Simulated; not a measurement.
The elements of this relaxed trial crystal are hidden behind letters.

```
lattice vectors (Å)
   5.2385    0.0000    0.0000
   2.1662    4.7844    0.0000
   2.3340    1.3635    4.5433
fractional positions
X 0.6020 0.6184 0.8959
X 0.3323 0.3742 0.6519
Z 0.9335 0.8380 0.1527
Q 0.6617 0.4247 0.6472
Q 0.3164 0.5107 0.2688
Q 0.9727 0.5984 0.8790
Q 0.3230 0.9878 0.8224
```

All numbers below come from DFT PBE, scalar-relativistic, plane waves, PAW. Settings of the last relaxation (7-atom cell): 420 eV, 6×6×6 k points, Gaussian smearing of 0.02 eV, no spin polarisation.

```
Space group                              : P1 (No. 1)
Conventional cell                        : a = 5.238 Å, b = 5.252 Å, c = 5.287 Å, α = 65.4°, β = 63.8°, γ = 65.6°
Volume per atom                          : 16.27 Å³
Density                                  : 4.70 g/cm³
Energy over the elements                 : −1.617 eV/atom
Gap on the 6×6×6 mesh of the 7-atom cell : 2.74 eV
```

Energies are uncorrected and count from the elements' standard states at the same level.

Task: X is a p-block element of period 4, Z is a p-block element of period 5 and Q is a p-block element of period 2. Which elements are they?

Result: X = Ga, Z = Sn, Q = O, so the formula is Ga2SnO4. Density times volume gives a mean mass of 4.70 × 16.27/1.6605 = 46.1 u per atom, and this set has 46.0 u. Ga on its first site has 4 O at 1.83–1.90 Å; Sn has 3 O at 2.17–2.21 Å; around O on its first site lie 2 Ga at 1.83–1.84 Å; 4 more sites not described. Other sets within the hints have nearly the same mass, so mass alone doesn't settle it; this one was computed.

Kohn–Sham gaps at this level usually fall short of measured ones. A later test with randomly moved atoms came back to the same energy, though modes that don't fit the test's cell weren't probed.

Cost: 3 of the runs behind this (inputs of 7 atoms; 1 unconverged or failed) lasted 65 s to 3 min of wall time each, on one thread of Intel Xeon 6975P-C (Granite Rapids). Launch command: `dft run input.yaml --threads 1 --pin off --max-ram 2560MiB --backend cpu --events-out ev --progress --plain --runs-dir out`. The hosts were shared, so the times are rough. The program was a development build.
